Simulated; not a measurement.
## Formation energy of CeTe2 in the UAs2-type structure

The computed numbers are results of r²SCAN, scalar-relativistic (no spin polarisation) in a plane-wave PAW code at 500 eV, 6×6×4 k-mesh, Gaussian smearing of 0.05 eV; PAW files: the program's generated set soft_2.

The compound is reported in the structure type of the start.

It takes space group P4/nmm (No. 129, tetragonal). Conventional cell: a = 4.567 Å, b = 4.567 Å, c = 8.833 Å, α = 90.00°, β = 90.00°, γ = 90.00°. Ce (site symmetry 4mm) has 9 Te at 3.26 to 3.36 Å as nearest neighbours. Te (site symmetry 4mm) is surrounded by 5 Ce at 3.26 to 3.36 Å. Around Te (site symmetry -4m2) lie 4 Te at 3.23 Å and 4 Ce at 3.26 Å. (Shells end 15 % past the nearest neighbour.)

The elements were computed in their standard states with the same datasets, cutoff and functional. Total energies depend on the potentials used, so only differences within one code and one set of settings carry meaning.

Energy of the relaxed cell (6 atoms, smearing extrapolated to zero): -41166.860 eV. Elements, in eV/atom: Ce -6589.699, Te -6994.823.

**Question.** What is the formation energy?

**Answer.** [-41166.860 − (2 × -6589.699 + 4 × -6994.823)] / 6 = -1.36 eV/atom, or -131 kJ per mole of atoms.

The value is for 0 K, without zero-point energy. A negative value shows stability against the elements alone, not against other compounds or structures.

Scalar-relativistic only: spin–orbit splittings of the heavy atoms' levels are missing. Spin polarisation wasn't allowed in this run, so with an open shell this may not be the ground state.

Run time: the r2SCAN single point behind this (6 atoms in its input) took 37 s of wall time on 4 threads of AMD EPYC 9B45 (Zen 5), with a peak memory of 1.7 GiB. Launch command: `dft run input.yaml --threads 4 --pin off --max-ram 8192MiB --backend cpu --events-out ev --progress --plain --runs-dir out`. The host was shared, and the program was a development build.
